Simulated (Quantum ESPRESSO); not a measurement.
TiS:

```
Ti S
1.0
     3.24761    0.00000    3.24761
     0.00000    3.24761    0.00000
    -3.24761    0.00000    3.24761
Ti S
2 2
Direct
  0.00000 0.00000 0.00000
  0.50000 0.00000 0.50000
  0.50000 0.50000 0.00000
  0.00000 0.50000 0.50000
```

The cell comes from a database or a generator and needn't be the stable form of this composition.

Base run:

| Item | Value |
| --- | --- |
| Program | Quantum ESPRESSO 7.5 |
| Functional | RPBE |
| Potentials or basis | PseudoDojo 0.4.1 SR LDA standard |
| Cutoff | 1143 eV |
| Density cutoff | 4572 eV |
| k mesh | 4 × 5 × 4 |
| Occupations | gaussian, width 0.05 eV |
| Spin | collinear spin, antiferromagnetic start |
| Starting moments | [2.0, 0.0, -2.0, -0.0] μB |
| Hubbard terms | Ti d U = 2 eV |

Its results: band gap on the k mesh 0.44 eV; pressure -1.3 GPa; net moment 0.00 μB per cell; site moments Ti +1.50, -1.50; S -0.00 μB.

Q: After a change of settings the same cell gave: band gap on the k mesh 0.26 eV; pressure -4.4 GPa; net moment 0.00 μB per cell; site moments Ti +1.47, -1.47; S -0.00 μB. Which change was it?
A. functional from RPBE to PBEsol
B. functional from RPBE to PBE
C. functional from RPBE to revPBE
D. functional from RPBE to LDA

A: B.

PBE binds more tightly than RPBE, so the same cell stands under less pressure.

Caveats: the potentials were made for another functional, which shifts forces and pressure; an odd mesh through Γ misses points on the zone boundary, where band edges often lie.

Time and hardware: 6 timed runs behind this (inputs of 4 atoms) took 73 to 93 s of wall time each (median 74 s), on 2 MPI ranks of Arm Neoverse V2. Of these: PBE+U single point, 73 s; revPBE+U single point, 74 s; RPBE+U single point, 74 s; PBEsol+U single point, 87 s; LDA+U single point, 93 s. This isn't a like-for-like benchmark. The hosts were shared with other jobs, which can slow a run.
